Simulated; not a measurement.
AlP built on the h-MgO prototype, relaxed with r2SCAN, was run under altered settings. All numbers are computed, without spin polarisation but where a row says otherwise.

```
CELL_PARAMETERS angstrom
4.04878 0.00000 0.00000
-2.02439 3.50635 0.00000
0.00000 0.00000 5.53003
ATOMIC_POSITIONS crystal
Al 0.33333 0.66667 0.25000
Al 0.66667 0.33333 0.75000
P 0.66667 0.33333 0.25000
P 0.33333 0.66667 0.75000
```

The base run's other keys:
```yaml
kpoints:
  mp_grid: { grid: [6, 6, 2] }
hamiltonian:
  xc: hse06
scf:
  occupations: { method: fermi_dirac, width: 0.02 }
  n_extra_bands: 5
```

It takes 16 iterations with 1519 plane waves at 420 eV and 14 k points, and leaves a mean stress of +0.10 GPa. The gap over this mesh is 0.303 eV. It ran on 4 threads of Arm Neoverse N1, on a shared host.

Outcomes, with energy and stress as changes against the base:
```csv
setting,outcome,ΔF (meV/atom),Δ mean stress (GPa),gap on the mesh (eV),iterations,wall time
"PBE hybrid, exx coeff 0.05, unscreened","converged, warned",–,+1.1,none,19,12 s
hamiltonian.xc: hiss,refused,–,–,–,–,0.69 s
scf.occupations: fixed,"converged, warned",0.0,0.0,0.303,13,13 s
```
A dash marks a value that wasn't obtained or can't be compared. Stress is positive in compression. The base took 14 s. The base's mesh is coarse for a hybrid, so its own values aren't converged.

- PBE hybrid, exx coeff 0.05, unscreened. That is 5 % exact exchange, at all ranges, against HSE06's 25 % screened at 0.208 1/Å. The mean stress moves by +1.1 GPa and the gap on the mesh by -0.397 eV (no gap is left). Totals of different functionals aren't comparable. Warned: filled band counts differ across k points.
- hamiltonian.xc: hiss. The program doesn't start. Error: inconsistent input (scf.exx.singularity, hamiltonian.xc): left to auto with a screened hybrid — auto would keep the own limit of the kernel of several ranges that all end (none), and with it the interaction's periodic images, which move energies and levels by what the mesh and the cell leave; type `singularity […]
- scf.occupations: fixed. Energy, stress and gap stay within 1 meV an atom, 0.1 GPa and 0.005 eV of the base. Warned: metallic iterate, metallic semilocal start.

Within 1 meV an atom, 0.1 GPa and 0.005 eV of the base stay: scf.occupations: fixed.

The program warns that its thresholds are loose for a hybrid's stress.

The meshes of the hybrids are coarse, so their gaps aren't converged to the digits shown.
